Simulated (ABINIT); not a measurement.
IrSe2:

```
Ir Se
1.0
     0.00000    3.23359    3.23359
     3.23359    0.00000    3.23359
     3.23359    3.23359    0.00000
Ir Se
1 2
Direct
  0.00000 0.00000 0.00000
  0.25000 0.25000 0.25000
  0.75000 0.75000 0.75000
```

The cell was built by a generator and needn't be a form met in nature.

| Property | Result |
| --- | --- |
| Program | ABINIT 10.8.3 (patched build) |
| Task | relaxation of cell and atoms |
| Functional | PBE |
| Potentials or basis | JTH PAW PBE v2.0 |
| Cutoff | 463 eV |
| k mesh | 7 × 7 × 7 |
| Occupations | fermi-dirac, width 0.05 eV |
| Spin | no spin polarisation |

At the start: pressure -14.0 GPa; volume 22.54 Å³/atom.

Question: Where does the relaxation end?

Answer: Over 5 steps the energy falls by 159.6 meV/atom and the volume is 19.41 Å³/atom (-13.9 %); space group Fm-3m (No. 225, to 0.05 Å).

Step by step:
```csv
step,energy change (eV),largest force (eV/Å),pressure (GPa),volume (Å³)
1,0.0000,0.0000,-13.97,67.62
2,-0.2247,0.0000,-11.09,64.77
3,-0.4496,0.0000,5.01,56.26
4,-0.4778,0.0000,-0.84,58.58
5,-0.4787,0.0000,-0.05,58.23
```

Final structure:
```
Ir Se
1.0
     0.00000    3.07634    3.07634
     3.07634    0.00000    3.07634
     3.07634    3.07634    0.00000
Ir Se
1 2
Cartesian
  0.0000 0.0000 0.0000
  1.5382 1.5382 1.5382
  4.6145 4.6145 4.6145
```

Cost: the PBE cell relaxation behind this (3 atoms in its input) took 2.7 min on one thread of Arm Neoverse V2. Launch command: `abinit run.abi > log 2>&1`. The host was shared with other jobs, which can slow a run.
